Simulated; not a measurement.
# MoWSe4 (Pmm2) at 2 levels of theory

One geometry, relaxed with PBE; plane waves with PAW potentials, scalar-relativistic. No spin polarisation. Gaps are the least over mesh and band path; pressure is positive in compression.

Space group Pmm2 (No. 25). a = 3.321 Å, b = 8.155 Å, c = 5.754 Å, α = 90.00°, β = 90.00°, γ = 90.00°
```json
{"atom": "Mo", "site": "1c", "symmetry": "mm2", "x": "0.5000", "y": "0.0000", "z": "0.5009"}
{"atom": "W", "site": "1a", "symmetry": "mm2", "x": "0.0000", "y": "0.0000", "z": "0.9990"}
{"atom": "Se", "site": "2g", "symmetry": "m..", "x": "0.0000", "y": "0.2052", "z": "0.6666"}
{"atom": "Se", "site": "2h", "symmetry": "m..", "x": "0.5000", "y": "0.2050", "z": "0.1668"}
```

| level | cutoff (eV) | k mesh | gap (eV) | pressure (GPa) |
| --- | --- | --- | --- | --- |
| PBE | 420 | 8×4×6 | 1.44 | 0.0 |

**Question.** What comes out on the same cell with r2SCAN?

**Answer.**
```json
{"level": "r2SCAN", "cutoff (eV)": "500", "k mesh": "8×4×6", "gap (eV)": "1.54", "pressure (GPa)": "-1.4"}
```

Spin-orbit coupling matters for the bands of heavy elements and is left out. The cell holds layers, chains or molecules and no dispersion correction was added, so their binding is poorly described.

It was reached by relaxing an invented guess, and it needn't be the stable form of this composition.

Wall-clock times with 6 atoms in the input, where recorded: PBE cell relaxation, 14 s; PBE single point, 43 s; r2SCAN single point, 62 s. They ran on 4 threads of Intel Xeon 6975P-C (Granite Rapids). Each time covers all that its run computed. The hosts were shared, so the times are rough. The program was a development build.
